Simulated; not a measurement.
Theory: DFT PBE, scalar-relativistic, plane waves, PAW. Settings: cutoff 420 eV, Γ-centred meshes spaced at most about 0.3 Å⁻¹, and about 0.25 Å⁻¹ or finer for metals (2π included), Gaussian smearing. No spin polarisation in the final relaxations.

Temperature and zero-point effects are left out.

Two forms of PbAuCl3 were relaxed alike.

A. Space group Cmmm (No. 65), orthorhombic, a = 6.975 Å, b = 8.586 Å, c = 5.617 Å. Around Pb lie 6 Cl at 2.77–2.81 Å and 4 Au at 4.48 Å; Au has 2 Cl at 3.49 Å, 8 Cl at 3.94 Å, 2 Cl at 4.29 Å and 4 Pb at 4.48 Å (long contacts); Cl on a site of symmetry mmm has 2 Pb at 2.81 Å, 2 Au at 3.49 Å, 8 Cl at 3.94 Å and 2 Au at 4.29 Å; Cl on a site of symmetry 2/m is surrounded by 2 Pb at 2.77 Å, 2 Cl at 3.49 Å, 4 Au at 3.94 Å and 4 Cl at 3.94 Å.

B. Space group Pm-3m (No. 221), cubic, a = 5.539 Å. Pb is surrounded by 6 Cl at 2.77 Å; Au has 12 Cl at 3.92 Å (long contacts); around Cl lie 2 Pb at 2.77 Å, 4 Au at 3.92 Å and 8 Cl at 3.92 Å.

Question: Which form is favoured at zero pressure, and by what margin per atom?

Answer: They are level within the accuracy (1 meV/atom apart, with A the lower in these runs). A has space group Cmmm (No. 65), 33.6 Å³/atom and no gap on its mesh; B has the cubic perovskite type, space group Pm-3m (No. 221), 34.0 Å³/atom and no gap. Counting Cl atoms around Au and Pb (those within 1.25 times the shortest such distance or 1.15 times the sum of covalent radii; a plus sign parts nearer from farther groups; the shortest distance is added where it is long for a bond), A has Pb 6, Au 2+10 from 3.5 Å and B has Pb 6, Au 12 from 3.9 Å. Both come from invented guesses. A third cell relaxed alike, in Pm-3m, lies 108 meV/atom below the lower of the two.

The k mesh leaves some 4 meV/atom of noise in the energy of each metallic cell. Spin–orbit coupling, which can matter for Au and Pb, is left out. Cells relaxed within their symmetry can be saddle points.

Run times: 3 of the runs behind this (PBE cell relaxation; inputs of 5 atoms) took 36 s to 5.9 min of wall time each, on one thread of Arm Neoverse V1. Launch command: `dft run input.yaml --threads 1 --pin off --max-ram 2560MiB --backend cpu --events-out ev --progress --plain --runs-dir out`. The hosts were shared with other jobs. The program was a development build.
